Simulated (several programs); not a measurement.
**Many methods on one cell: PbZrO3 (cubic perovskite)**

PbZrO3 (cubic perovskite), relaxed with r2SCAN in the unnamed code, was computed with several methods. The symmetry is Pm-3m (No. 221, cubic); a = 4.160 Å in the conventional setting, 14.39 Å³ an atom. Pb has 12 O at 2.94 Å; Zr has 6 O at 2.08 Å; O has 2 Zr at 2.08 Å and 4 Pb at 2.94 Å. The values are computed, spin-unpolarised, and not measurements.

```
Pb Zr O
1.0
     4.15953    0.00000    0.00000
     0.00000    4.15953    0.00000
     0.00000    0.00000    4.15953
Pb Zr O
1 1 3
Direct
  0.00000 0.00000 0.00000
  0.50000 0.50000 0.50000
  0.50000 0.50000 0.00000
  0.50000 0.00000 0.50000
  0.00000 0.50000 0.50000
```

Gaps and times are for a single point on this cell; volume and bulk modulus come from each method's own relaxation or energy curve at fixed shape. Times are rough, from shared hosts (AMD EPYC 7R13 Processor; Arm Neoverse V1; Intel Xeon 6975P-C). PM6 (MOPAC), PM7 (MOPAC), GFN1-xTB (tblite), GFN2-xTB (tblite) treat a cluster of cells at its zone centre, which samples few k points: where these miss a band edge, the gap comes out too large for that reason alone. Gaps from k meshes are read at a limited set of points (mesh, symmetry points, PBE's band edges), so each method's own least gap may be somewhat smaller. xTB and the PM methods were fitted mostly to molecules, and can miss a solid's gap by electronvolts. Minimal bases can be far off for gaps. Times of the plane-wave ladder aren't listed, since it ran on unlike processors and cards. GLLB-SC's gap includes the derivative discontinuity. d marks a direct gap, i an indirect one (no mark: not told apart), a dash a value that wasn't computed or didn't pass its checks.

```tsv
method	kind	gap (eV)	own volume (Å³/atom)	bulk modulus (GPa)	atoms computed	processor time
PBEsol	semilocal	–	14.20	–	5	–
light PBE (260 eV and a coarse mesh)	light plane-wave	2.25 i	–	–	5	1.1 s
LDA	semilocal	2.27 i	13.87	–	5	–
GFN1-xTB (tblite)	tight binding	1.86	13.76	119	cluster	–
PM7 (MOPAC)	semi-empirical	8.25	–	–	cluster	–
PBE	semilocal	2.39 i	14.67	156	5	–
GFN2-xTB (tblite)	tight binding	1.01	–	–	cluster	–
PM6 (MOPAC)	semi-empirical	4.03	–	–	cluster	–
r2SCAN	semilocal	2.85 i	14.39	170	5	–
PBE+SOC	semilocal	2.06 i	–	–	5	–
PBE/SZV (CP2K)	small basis	1.40 i	14.94	162	5	–
PBE0	hybrid	4.15 d	–	–	5	–
GLLB-SC (GPAW)	model potential	4.47	–	–	5	–
DDH-PBE0	hybrid	3.43 d	–	–	5	–
PBE/DZVP (CP2K)	small basis	2.26 i	14.68	157	5	–
HSE06	hybrid	3.48 d	–	–	5	–
r2SCANh	hybrid	3.51 d	–	–	5	–
```

Against HSE06 (3.48 eV) and with closed or daggered gaps left aside, the nearest gap at the points sampled is that of r2SCANh (+0.03 eV) and the farthest that of PM7 (MOPAC) (+4.77 eV). HSE06 is only a yardstick of convenience, and nearness to it can be luck.

Volumes against r2SCAN's: PBEsol -1.3 %, LDA -3.6 %, GFN1-xTB (tblite) -4.4 %, PBE +1.9 %, PBE/SZV (CP2K) +3.8 %, PBE/DZVP (CP2K) +2.0 %.

Only the rows marked +SOC include spin-orbit coupling.
